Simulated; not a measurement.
## La started on a Si site next to an O vacancy in α-quartz SiO2, 71 atoms, charge +2

All numbers come from an electronic-structure code (PAW, plane waves, no spin–orbit coupling) at the single k point (¼, ¼, ¼) without its symmetry partners. The atoms were relaxed with PBEsol in a fixed cell; other functionals are single points on those atoms unless said otherwise. The valence top and gap of the host come from its small cell on a dense mesh, with the band extrema sought between the mesh points, lined up by the mean potential, PBEsol gap 5.72 eV, HSE06 gap 7.67 eV. The charge correction uses an assumed dielectric constant of 4.5.

Cell: a = 9.902 Å, b = 9.902 Å, c = 10.886 Å, α = 90.00°, β = 90.00°, γ = 120.00°.

Nearest atoms after relaxation, from the placed atom (for vacancies from the middle of the vacant sites): O at 2.20 Å, O at 2.21 Å, O at 2.22 Å, O at 2.99 Å, O at 3.02 Å, O at 3.05 Å, Si at 3.35 Å, O at 3.48 Å.

Chemical potentials μ are those of reference phases of the elements at zero temperature by the same functional (the usual solids, diamond for C, grey Sn, and the molecules H2, N2, O2, F2, Cl2, Br2 and S8).

```
functional  E(defect) − E(host) − Σ nμ + q·E_VBM (eV)  monopole (eV)  alignment (eV)  formation energy at E_F = VBM (eV)  moment (μB)            wall time, shared host
    PBEsol                                       1.18           1.86           -0.02                                3.02          1.0  86 s on NVIDIA H100 (relaxation)
```

**Question.** Estimate the formation energy and moment that HSE06 gives on these atoms.

**Answer.** 1.35 eV at E_F = VBM (-0.57 eV before the monopole term 1.86 eV and the alignment 0.06 eV), moment 1.0 μB.

HSE06 one-electron levels near the gap (the ten most localised at most), from the host's valence top, not corrected for the charge's images:

| level (eV) | spin | filling | atoms sharing it | element of the atom with most weight |
| --- | --- | --- | --- | --- |
| 0.00 | up | 1.00 | 19.1 | O |
| 0.01 | down | 1.00 | 19.4 | O |
| 0.14 | up | 1.00 | 22.0 | spread |
| 0.27 | down | 1.00 | 21.7 | spread |
| 0.35 | down | 1.00 | 18.2 | O |
| 0.36 | up | 1.00 | 16.2 | O |
| 0.41 | up | 1.00 | 18.2 | O |
| 0.42 | down | 1.00 | 15.6 | O |
| 0.62 | down | 1.00 | 6.9 | O |
| 1.96 | down | 0.00 | 3.1 | O |

PBEsol tends to spread a hole over several anions where a hybrid would trap it on one, and single points on PBEsol atoms lack that distortion.

All elements are taken at their own reference at once; growth conditions shift these energies, within the limits that competing phases set.

One k point and a cell of this size can leave errors of several tenths of an eV in such numbers.
